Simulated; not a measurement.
The calculation used DFT PBE, scalar-relativistic, plane waves, PAW. Cutoff 420 eV, Γ-centred meshes of about 0.25 Å⁻¹ or finer for metals and 0.3 Å⁻¹ for insulators (2π included), Gaussian smearing. No spin polarisation.

Temperature and zero-point effects are left out.

Two forms of Hg2O were relaxed alike.

A.

```
CELL_PARAMETERS angstrom
0.00000 5.11756 5.72403
3.06647 0.00000 5.72403
3.06647 5.11756 0.00000
ATOMIC_POSITIONS crystal
Hg 0.55946 0.20994 0.79006
Hg 0.20994 0.55946 0.44054
Hg 0.44054 0.79006 0.20994
Hg 0.79006 0.44054 0.55946
O 0.75000 0.75000 0.75000
O 0.25000 0.25000 0.25000
```

B.

```
CELL_PARAMETERS angstrom
2.84196 -3.16664 0.00000
2.84196 3.16664 0.00000
-0.21517 0.00000 3.81159
ATOMIC_POSITIONS crystal
Hg 0.30254 0.30254 0.31674
Hg 0.69746 0.69746 0.68326
O 0.00000 0.00000 0.00000
```

Problem. Which would you expect to be lower, and how large is the difference?

Solution. They are level within the accuracy (4 meV/atom apart, with A the lower in these runs). A has space group Fmmm (No. 69), 29.9 Å³/atom and no gap on its mesh; B has space group C2/m (No. 12), 22.9 Å³/atom and a gap of 0.45 eV. Counting O atoms around Hg (those within 1.25 times the shortest such distance or 1.15 times the sum of covalent radii), A has Hg 2 and B has Hg 1. Both come from trial cells of a structure search, whose lowest cell (C2, 22.5 Å³/atom) lies 78 meV/atom below the lower of the two.

No dispersion correction is applied, so the spacing and binding between layers, chains or molecules are poorly described (Fmmm, C2/m), and this can change margins and order among such cells. These runs have no spin–orbit coupling, which can matter for Hg. Kohn–Sham gaps at this level usually fall short of measured ones. The missing spin–orbit coupling can work the other way here. Cells relaxed within their symmetry can be saddle points. Some structure types and database cells were kept out of the candidates from the start, so a known form may be missing.

Time and hardware: 3 of the runs behind this (PBE cell relaxation; inputs of 3 to 6 atoms) took 1.7 to 15 min of wall time each, on one thread of Arm Neoverse V1. Launch command: `dft run input.yaml --threads 1 --pin off --max-ram 2560MiB --backend cpu --events-out ev --progress --plain --runs-dir out`. The hosts were shared, and the program was a development build.
